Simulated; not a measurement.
**Mixing energy, order and entropy in PdPt**

All numbers below come from an electronic-structure code, DFT PBEsol, scalar-relativistic, plane waves, PAW.

Cutoff 420 eV; k points 6×6×6 on the computed 20-atom cell (Γ-centred); Gaussian smearing, width 0.10 eV; no spin polarisation.

Cells of 20 atoms on a fcc lattice, 10 Pt, 10 Pd, each occupation relaxed without symmetry on a coarser mesh and computed once more. α is the first-shell Warren–Cowley parameter of unlike pairs (negative: unlike neighbours in excess, 0: random). ΔH counts from the elements in their standard crystals.

```tsv
cell	α	ΔH (meV/atom)	V (Å³/atom)	rms shift from sites (Å)
1	0.00	-25	14.77	0.02
2	-0.17	-26	14.75	0.02
3	0.03	-28	14.76	0.02
```

Weigh the mixing energy against the ideal entropy.

Ideal mixing gives S = −k_B Σ x ln x = 0.693 k_B per atom (5.8 J/(mol K)), worth 60 meV/atom at 1000 K. The cell nearest to random, 1, has ΔH = -25 meV/atom. It is already below the pure elements, so the rivals are ordered compounds, not the elements: strong attraction usually means ordering on cooling. ΔH includes the cost of putting the elements on this lattice where they prefer another, and what the coarser relaxation leaves, which can only raise it; vibrational entropy is left out.

Does the alloy prefer like or unlike neighbours?

Across α from -0.17 to 0.03 the energy spans 3 meV/atom, a slope of -8 meV/atom per unit of α. That is within the noise of mesh and relaxation (about 8 meV/atom), so these cells show no preference.

The final mesh leaves forces up to 0.22 eV/Å and stresses up to 0.9 GPa.

Spin–orbit coupling is left out, which can shift energies with elements as heavy as these. Spin polarisation was left out, and a magnetic state may lie lower.

Cost: 6 runs of about 76 core-minutes in all (earlier runs that led there not counted), on Arm Neoverse V2 (shared hosts).